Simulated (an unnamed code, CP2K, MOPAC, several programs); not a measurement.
Energy against volume for an ordered 6-atom cell of Sr2CaTe3 on the rocksalt lattice (I4/mmm), at fixed shape and fractional coordinates, computed by several methods (PBE and r2SCAN, where shown, with plane waves in the unnamed code); the cell shown is that of r2SCAN. With free coordinates or axes held, a curve is too stiff, and on another method's shape its minimum isn't the method's own volume. It is tetragonal, I4/mmm (No. 139); conventional cell a = 4.675 Å, c = 19.778 Å, 36.02 Å³ an atom. Around Sr lie 6 Te at 3.29–3.37 Å; around Te lie 1 Ca at 3.23 Å and 5 Sr at 3.31–3.37 Å; around Te lie 2 Sr at 3.29 Å and 4 Ca at 3.31 Å; around Ca lie 6 Te at 3.23–3.31 Å. The calculation is spin-unpolarised, and the structure need not be a phase that has been made. Energies count from each curve's lowest point; fits are third-order Birch-Murnaghan.

```
Sr Te Ca
1.0
    -2.33755    2.33755    9.88886
     2.33755   -2.33755    9.88886
     2.33755    2.33755   -9.88886
Sr Te Ca
2 3 1
Cartesian
  0.0000 0.0000 16.4884
  0.0000 0.0000 3.2893
  0.0000 0.0000 13.1177
  0.0000 0.0000 0.0000
  0.0000 0.0000 6.6600
  0.0000 0.0000 9.8889
```

Q: PBE, on the shape of its own relaxed cell, gives

| V (Å³/atom) | E (meV/atom) |
| --- | --- |
| 34.060 | 15.25 |
| 35.147 | 3.60 |
| 36.234 | 0.00 |
| 37.321 | 3.29 |
| 38.408 | 12.48 |

What equilibrium volume and bulk modulus follow?

A: V₀ = 36.23 Å³ an atom and B₀ = 34 GPa.

PBE/DZVP (CP2K), on the shape of the cell shown:
```csv
V (Å³/atom),E (meV/atom)
31.700,83.08
33.862,21.44
36.023,0.00
38.184,7.90
40.346,37.27
```
V₀ = 36.42 Å³ an atom and B₀ = 34 GPa.

PM7 (MOPAC), on the shape of the cell shown, as a cluster of 48 atoms at the zone centre:
```tsv
V (Å³/atom)	E (meV/atom)
31.700	0.00
33.862	258.91
36.023	498.63
38.184	682.46
40.346	875.79
```
The lowest point is an end point, so the minimum isn't bracketed.

Q: r2SCAN, on the shape of its own relaxed cell, gives

| V (Å³/atom) | E (meV/atom) |
| --- | --- |
| 33.862 | 16.43 |
| 34.942 | 3.90 |
| 36.023 | 0.00 |
| 37.104 | 3.49 |
| 38.184 | 13.31 |

What equilibrium volume and bulk modulus follow?

A: V₀ = 36.02 Å³ an atom and B₀ = 36 GPa.

PBE/SZV (CP2K), on the shape of the cell shown:

| V (Å³/atom) | E (meV/atom) |
| --- | --- |
| 31.700 | 282.90 |
| 33.862 | 143.42 |
| 36.023 | 59.13 |
| 38.184 | 14.90 |
| 40.346 | 0.00 |

The lowest point is an end point, so the minimum isn't bracketed.

Wall-clock times, where recorded: PBE single point in the unnamed code (5 runs, 6 atoms), 6.9 to 7.5 s each on 2 threads; r2SCAN single point in the unnamed code (5 runs, 6 atoms), 15 to 18 s each on 2 threads. They ran on Arm Neoverse V2. The times give a sense of scale. The hosts were shared, and the unnamed code was a development build.
